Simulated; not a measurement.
**YbNi$_{2}$ in the program, settings compared**

The command:

```bash
dft run input.yaml --threads 1 --pin off --max-ram 2560MiB --backend cpu --events-out ev --progress --plain --runs-dir out
```

input.yaml:

```yaml
crystal:
  lattice:
    - [0.0, 3.518174, 3.518174]
    - [3.518174, 0.0, 3.518174]
    - [3.518174, 3.518174, 0.0]
  atoms:
    - { symbol: Yb, position: [0.0, 0.0, 0.0] }
    - { symbol: Yb, position: [0.25, 0.25, 0.25] }
    - { symbol: Ni, position: [0.625, 0.625, 0.625] }
    - { symbol: Ni, position: [0.125, 0.625, 0.625] }
    - { symbol: Ni, position: [0.625, 0.625, 0.125] }
    - { symbol: Ni, position: [0.625, 0.125, 0.625] }
  symmetry: { tolerance: 0.0003 }
kpoints:
  mp_grid: { grid: [5, 5, 5], shift: [0, 0, 0] }
magnetization:
  spin_polarized: false
scf:
  occupations: { method: fermi_dirac }
hamiltonian:
  pseudopotentials: { kind: paw }
  xc: pbe
basis:
  ecutwfc: 420
output:
  forces: true
  stress: true
  eigenvalues: true
  write_density: true
  write_potential: true
  elf: true
  volumetric_format: npy
relax:
  max_steps: 40
  cell: {}
```

Origin of the cell: a known structure type with other elements, at an estimated volume, so it need not be a known compound.

The smearing width isn't typed, so it takes its default of 0.1 eV.

Output of this run (shortened):

```
SCF iter   1: F=—  HF=-50950.995804 eV  Δρ=7.09e-3  dr2=2.59e-2  defer=8
SCF iter   2: F=—  HF=-50950.992474 eV  Δρ=2.80e-3  dr2=3.47e-3  defer=8
SCF iter   3: F=—  HF=-50950.992207 eV  Δρ=4.30e-4  dr2=8.22e-5  defer=9
SCF iter   4: F=—  HF=-50950.992197 eV  Δρ=2.61e-4  dr2=6.77e-5  defer=9
SCF iter   5: F=—  HF=-50950.992200 eV  Δρ=6.97e-5  dr2=3.91e-6  defer=9
SCF iter   6: F=—  HF=-50950.992200 eV  Δρ=1.88e-5  dr2=1.96e-7  defer=9
SCF iter   7: F=—  HF=-50950.992200 eV  Δρ=7.05e-6  dr2=3.05e-8
SCF iter   8: F=-50950.992200 eV  HF=-50950.992200 eV  Δρ=2.61e-6  dr2=4.76e-9
relax step   1: F+E_penalty+E_count = -50950.992200 eV  Δ(F+E_penalty+E_count) = +0.000e0 eV  max|allowed force component| = 2.698e-18 eV/Å  Δτ_max = 0.0000 Å  P = +5.529 GPa  Ω = 87.093 Å³ […]
relax step   2: F+E_penalty+E_count = -50951.058616 eV  Δ(F+E_penalty+E_count) = -6.642e-2 eV  max|allowed force component| = 5.927e-18 eV/Å  Δτ_max = 0.0000 Å  P = +0.646 GPa  Ω = 90.690 Å³ […]
relax step   3: F+E_penalty+E_count = -50951.059574 eV  Δ(F+E_penalty+E_count) = -9.579e-4 eV  max|allowed force component| = 7.903e-18 eV/Å  Δτ_max = 0.0000 Å  P = +0.048 GPa  Ω = 91.189 Å³ […]
relax step   4: F+E_penalty+E_count = -50951.060554 eV  Δ(F+E_penalty+E_count) = -9.799e-4 eV  max|allowed force component| = 7.517e-18 eV/Å  Δτ_max = 0.0000 Å  P = +0.049 GPa  Ω = 91.189 Å³  stress off target by 4.91e-2 GPa […]
SCF 4 converged in 8 iterations: F = -50951.060554 eV  dr2 = 2.67e-11
basis re-selected at this cell: Δ(F+E_penalty+E_count) = -9.799e-4 eV, ΔP = +0.001 GPa vs the last step (what re-selecting the basis moved, of the pressure what is left beyond the Pulay corre […]
SCF converged after 8 iterations
Free energy (F): -50951.060554 eV
Harris-Foulkes:  -50951.060554 eV  (|F-HF|=0.00e0)
Internal energy: -50950.646270 eV  (E = F + TS)
E sigma→0 (E₀):  -50950.853412 eV
Entropy (-TS):   -0.414283 eV (-69.047 meV/atom)
Fermi energy:    17.092483 eV
--- Per-component energies (eV) ---
  E_band       = -876.512234
  E_kinetic    = 1862.810706
  E_local      = -24764.445060  (includes V_loc(G=0)·N_el)
  E_nonlocal   = 3610.670569
  E_hartree    = 10559.385001
  E_xc         = -674.987438
  E_vxc        = -856.142096  (∫ρ·V_xc dr)
  E_paw        = -21213.038828  (= ΣΔE_a)
  E_vpaw       = -1848.179081  (= ΣTr[D̂ρ^β])
  E_aug_tail   = 0.001965  (compensation charges beyond the density's cutoff)
  E_ewald      = -20331.043186
  E_smearing   = -0.414283  (= −TS)
  Σ components = -50951.060554   (vs F -50951.060554, Δ=0.00e0)
--- Forces (eV/Å), atoms counted from 1 ---
  atom   1  Yb     0.000000    -0.000000     0.000000
  atom   2  Yb    -0.000000     0.000000    -0.000000
  atom   3  Ni    -0.000000     0.000000     0.000000
  atom   4  Ni    -0.000000     0.000000    -0.000000
  atom   5  Ni    -0.000000     0.000000     0.000000
  atom   6  Ni     0.000000    -0.000000    -0.000000
  max |Σ_I F_I| component: 3.47e-18 eV/Å
--- Stress (GPa, compression-positive) ---
        0.049077       0.000000       0.000000
        0.000000       0.049077       0.000000
        0.000000      -0.000000       0.049077
  P = ⅓ Tr σ = 0.0491 GPa (0.491 kbar)
--- Relaxed structure (3 steps of the walk, 3 accepted, 1 SCFs on fresh bases) ---
  F+E_penalty+E_count = -50951.060554 eV   max|allowed force component| = 7.517e-18 eV/Å   (the final SCF, on the basis selected at the relaxed cell)
  cell:  # Å, volume = 91.1887 Å³
    - [0.0, 3.572485, 3.572485]
    - [3.572485, 0.0, 3.572485]
    - [3.572485, 3.572485, 0.0]
  atoms:
    - { symbol: Yb, position: [0.0, 0.0, 0.0] }
    - { symbol: Yb, position: [0.25, 0.25, 0.25] }
    - { symbol: Ni, position: [0.625000, 0.625000, 0.625000] }
    - { symbol: Ni, position: [0.125000, 0.625000, 0.625000] }
    - { symbol: Ni, position: [0.625000, 0.625000, 0.125000] }
    - { symbol: Ni, position: [0.625000, 0.125000, 0.625000] }
```

The same input was run again with these changes:

1. `basis.ecutwfc` 420 → "350 eV"
2. `relax.f_tol` default → 0.02; `relax.max_displacement` default → 0.3; `scf.occupations.method` fermi_dirac → gaussian; `scf.occupations.width` default → 0.01
3. `kpoints.mp_grid.shift` [0, 0, 0] → [0.5, 0.5, 0.5]; `kpoints.mp_grid.grid` [5, 5, 5] → [3, 3, 3]; `hamiltonian.xc` pbe → lda
4. `hamiltonian.dispersion` default → d3bj; `crystal.symmetry` { tolerance: 0.0003 } → { detect: false }; `scf.occupations.width` default → 0.005

| run | end | SCF iterations | volume (Å³/atom) | max force component (eV/Å) | moment (μB) | ΔE(σ→0) (meV/atom) |
| --- | --- | --- | --- | --- | --- | --- |
| base | converged | 32 | 15.20 | 0.000 | – | 0 |
| 1 | converged | 64 | 15.21 | 0.000 | – | 11.75 |
| 2 | converged | 31 | 15.14 | 0.000 | – | 0.92 |
| 3 | converged | 46 | 13.75 | 0.000 | – | – |
| 4 | converged | 31 | 14.48 | 0.001 | – | – |

Energies are compared only where functional, datasets, charge and starting cell are the same.

Not properties of the system: run 1 (too coarse or loose: `basis.ecutwfc` = "350 eV"), run 3 (too coarse or loose: `kpoints.mp_grid.grid` = [3, 3, 3]).

Caveats of the base run: f shells without a U or exact exchange are poorly placed; no spin polarisation, so a magnetic state may lie lower; no spin-orbit coupling, though heavy elements are present; the k mesh is coarse if the cell is a metal; the relaxation held the start's symmetry, so the end may be a saddle point.

Run 1: the cutoff lies below the datasets' advice.
Run 3: the k mesh keeps only part of the crystal's symmetry.
Run 4: the displaced walk ended near the symmetry of the start; the program displaced the start to leave a saddle point.

Time of the base run: 36 s of wall time on 1 CPU thread(s) of a shared host, from the program's own first density.
